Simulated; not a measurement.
Computed with an electronic-structure code, DFT PBE, scalar-relativistic, plane waves, PAW. All cells share a 420 eV cutoff and Γ-centred k meshes spaced at most about 0.3 Å⁻¹ (about 0.25 or finer for metals, 2π included). No spin polarisation.

These are static total energies at zero pressure.

Compare these two cells of Zr4F, each relaxed at this level.

1.

Space group I4/mmm (No. 139). a = 6.172 Å, b = 6.172 Å, c = 5.915 Å, α = 90.00°, β = 90.00°, γ = 90.00°
```csv
atom,site,symmetry,x,y,z
Zr,8h,m.2m,0.2456,0.2456,0.0000
F,2b,4/mmm,0.0000,0.0000,0.5000
```

2.

Space group I-43m (No. 217). a = 6.048 Å, b = 6.048 Å, c = 6.048 Å, α = 90.00°, β = 90.00°, γ = 90.00°
| atom | site | symmetry | x | y | z |
| --- | --- | --- | --- | --- | --- |
| Zr | 8c | .3m | 0.2154 | 0.2154 | 0.2154 |
| F | 2a | -43m | 0.0000 | 0.0000 | 0.0000 |

Question: Which is lower in energy, and by how much?

Answer: Cell 1 is lower, by 94 meV/atom. Cell 1 has space group I4/mmm (No. 139), 22.5 Å³/atom and no gap on its mesh; cell 2 has space group I-43m (No. 217), 22.1 Å³/atom and no gap. Even the lower one lies +0.08 eV/atom against the reference forms of the elements (uncorrected), a margin that errors in the energy of the gaseous reference can exceed. In cell 1, Zr is surrounded by 1 F at 2.22 Å and 6 Zr at 2.96–3.14 Å; F is surrounded by 4 Zr at 2.22 Å. In cell 2, Zr has 1 F at 2.26 Å, 1 F at 2.98 Å, 6 Zr at 3.08 Å and 3 Zr at 3.68 Å; around F lie 4 Zr at 2.26 Å. Both come from invented guesses.

A magnetic state wasn't ruled out in cells without spin, among them I4/mmm, I-43m. Cells relaxed within their symmetry can be saddle points.
